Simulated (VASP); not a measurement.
The system is CeO.

```xyz
2
Lattice="2.8881 0.0000 0.0000 0.0000 2.8881 0.0000 0.0000 0.0000 2.8881" Properties=species:S:1:pos:R:3 pbc="T T T"
Ce    0.0000    0.0000    0.0000
O     1.4440    1.4440    1.4440
```

The cell comes from a database or a generator and needn't be the stable form of this composition.

Base run:

```yaml
Program: VASP 6.6.1
Functional: LDA
Potentials_or_basis: VASP PAW LDA potentials, release 64 (Ce, O)
Cutoff: 520 eV
k_mesh: 7 × 7 × 7
Occupations: gaussian, width 0.05 eV
Spin: collinear spin, random start
Starting_moments: "[-0.48, 0.0] μB"
Hubbard_terms: Ce f U = 2 eV
```

Its results: band gap on the k mesh none (metal or under the smearing width); pressure 30.4 GPa; net moment 0.00 μB per cell.

Task: The run is repeated on the same cell with these changes: spin from collinear spin, random start to collinear spin, ferromagnetic start; moments at the start from [-0.48, 0.0] to [1.0, 0.0]. What comes out?

Result: Band gap on the k mesh none (metal or under the smearing width); pressure 33.0 GPa; net moment 0.99 μB per cell; site moments Ce +0.95; O -0.01 μB.

Caveats: the magnetic or orbital state may not be the lowest; the pressure on the cell as given is tens of GPa; spin-orbit coupling is left out, which moves the levels of the heavy elements.

Not every run made on this cell is shown here.

Time and hardware: two timed runs behind this (LDA+U single point; inputs of 2 atoms) needed 28 s of wall time each, on one MPI rank of AMD EPYC 9R45 (Zen 5). Launch command: `mpirun -np 1 vasp_std > vasp.out`. The hosts were shared with other jobs.
